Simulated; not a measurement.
An input (plane waves, PAW) for PtTe (zincblende structure) that has something wrong with it:

```yaml
crystal:
  lattice:
    - [0.0, 2.9876685032, 2.9876685032]
    - [2.9876685032, 0.0, 2.9876685032]
    - [2.9876685032, 2.9876685032, 0.0]
  atoms:
    - { symbol: Pt, position: [0.0, 0.0, 0.0], spin: 2.0 }
    - { symbol: Te, position: [0.25, 0.25, 0.25] }
basis:
  ecutwfc: 500
  ecutrho_ratio: 4
kpoints:
  mp_grid: { grid: [10, 10, 10] }
hamiltonian:
  xc: r2scan
scf:
  occupations: { method: gaussian, width: 0.05 }
  max_iter: 60
output:
  forces: true
  stress: true
magnetization:
  spin_polarized: true
total_charge: -4
```

Launched as:
```sh
dft run input.yaml --threads 2 --pin off --max-ram 2662MiB --backend cpu --events-out ev --progress --plain --runs-dir out
```

What the program printed:

```
SCF iter   1: F=—  HF=-19520.569198 eV  |F-HF|=—  |Δ(HF+E_count)|=         —  Δρ=2.46e-1 (↑2.46e-1 ↓2.10e-1)  dr2=1.62e2  dr2_τ=1.28e0  dr2_m=3.46e-1  M=0.419 μB ∫|m|=0.554 μB
Mixer restart at iter 1: flushing history
SCF iter   2: F=—  HF=-19475.548867 eV  |F-HF|=—  |Δ(HF+E_count)|=    4.50e1  Δρ=6.09e-2 (↑6.09e-2 ↓5.73e-2)  dr2=8.01e0  dr2_τ=1.01e0  dr2_m=1.69e-1  M=0.304 μB ∫|m|=0.336 μB  κ⁻¹=1.0e0(r=1)
SCF iter   3: F=—  HF=-19475.278821 eV  |F-HF|=—  |Δ(HF+E_count)|=   2.70e-1  Δρ=2.94e-2 (↑2.84e-2 ↓2.94e-2)  dr2=1.55e0  dr2_τ=4.17e-3  dr2_m=6.84e-2  M=0.294 μB ∫|m|=0.306 μB  κ⁻¹=2.5e-2(r=2)
SCF iter   4: F=—  HF=-19475.769670 eV  |F-HF|=—  |Δ(HF+E_count)|=   4.91e-1  Δρ=1.22e-2 (↑9.86e-3 ↓1.22e-2)  dr2=1.59e-1  dr2_τ=2.71e-4  dr2_m=1.24e-2  M=0.256 μB ∫|m|=0.258 μB  κ⁻¹=2.2e-3(r=3)
SCF iter   5: F=—  HF=-19476.124439 eV  |F-HF|=—  |Δ(HF+E_count)|=         —  Δρ=5.59e-3 (↑4.75e-3 ↓5.59e-3)  dr2=3.47e-2  dr2_τ=4.14e-4  dr2_m=1.98e-3  M=0.186 μB ∫|m|=0.186 μB
Mixer restart at iter 5: flushing history
SCF iter   6: F=—  HF=-19476.182137 eV  |F-HF|=—  |Δ(HF+E_count)|=   5.77e-2  Δρ=3.51e-3 (↑3.33e-3 ↓3.51e-3)  dr2=1.73e-2  dr2_τ=3.14e-5  dr2_m=5.55e-5  M=0.169 μB ∫|m|=0.169 μB  κ⁻¹=1.0e0(r=1)
...
SCF iter  13: F=—  HF=-19476.249366 eV  |F-HF|=—  |Δ(HF+E_count)|=   2.74e-7  Δρ=5.01e-6 (↑4.15e-6 ↓5.01e-6)  dr2=3.40e-8  dr2_τ=3.72e-10  dr2_m=6.00e-10  M=0.175 μB ∫|m|=0.175 μB  κ⁻¹=5.3e-7(r=8)
SCF iter  14: F=—  HF=-19476.249366 eV  |F-HF|=—  |Δ(HF+E_count)|=   4.79e-8  Δρ=1.41e-6 (↑1.40e-6 ↓1.41e-6)  dr2=1.13e-9  dr2_τ=1.99e-11  dr2_m=4.72e-10  M=0.175 μB ∫|m|=0.175 μB  κ⁻¹=1.7e-7(r=8)
SCF iter  15: F=—  HF=-19476.249366 eV  |F-HF|=—  |Δ(HF+E_count)|=   6.67e-9  Δρ=7.82e-7 (↑7.82e-7 ↓7.22e-7)  dr2=4.29e-10  dr2_τ=7.36e-12  dr2_m=6.71e-11  M=0.175 μB ∫|m|=0.175 μB  κ⁻¹=1.0e-7(r=8)
SCF iter  16: F=-19476.249366 eV  HF=-19476.249366 eV  |F-HF|=2.98e-10  |Δ(HF+E_count)|=   1.51e-9  Δρ=3.90e-7 (↑3.60e-7 ↓3.90e-7)  dr2=1.01e-10  dr2_τ=1.82e-12  dr2_m=1.49e-11  M=0.175 μB ∫|m|=0.175 μB
```

```
SCF 1 converged in 16 iterations: F = -19476.249366 eV  dr2 = 1.01e-10
SCF converged after 16 iterations
Magnetization: 0.1752 μB (19.0876 up, 18.9124 down)
Absolute magnetization: 0.1752 μB (∫|ρ↑−ρ↓|, with the PAW one-centre terms)
Per-site moments (μB) at R_I (Å): [(0.03534, 1.06730), (0.01775, 1.06730)]
Free energy (F): -19476.249366 eV
E sigma→0 (E₀):  -19476.248065 eV
Entropy (-TS):   -0.002601 eV (-1.301 meV/atom)
Fermi energy:    15.611595 eV
--- Forces (eV/Å), atoms counted from 1 ---
  atom   1  Pt     0.00000000     0.00000000     0.00000000
  atom   2  Te     0.00000000     0.00000000     0.00000000
--- Stress (GPa, compression-positive) ---
       32.877187       0.000000       0.000000
        0.000000      32.877187       0.000000
        0.000000       0.000000      32.877187
  P = ⅓ Tr σ = 32.8772 GPa (328.772 kbar)
```

Problem. What is wrong with it?

Solution. A charge that the system can't hold. Against the sound input: total_charge: -4 (the cap on iterations is only a precaution).

The run converged all the same; its pressure of 33 GPa shows the fault against the sound run's. The net charge is balanced by a uniform background. Run time: 27 s on 2 threads of Arm Neoverse V1, with other jobs on the host, peak memory 0.59 GiB. The run before the change (r²SCAN, 500 eV, 10×10×10 mesh) gave:

| run | P (GPa) | gap on the mesh (eV) | cell moment (μB) | largest force component (eV/Å) |
| --- | --- | --- | --- | --- |
| sound | 0.0 | metal | 0.00 | 0.000 |
| spoiled | 32.9 | metal | 0.18 | 0.000 |

The two runs also differ in their start: the sound one had the moments 0.05, 0.00 μB typed, and went on from the state of an earlier run.

The start was a prototype's sites filled with these elements. The Crystallography Open Database lists the compound in space groups R-3m, P63/mmc, so this is a trial structure.
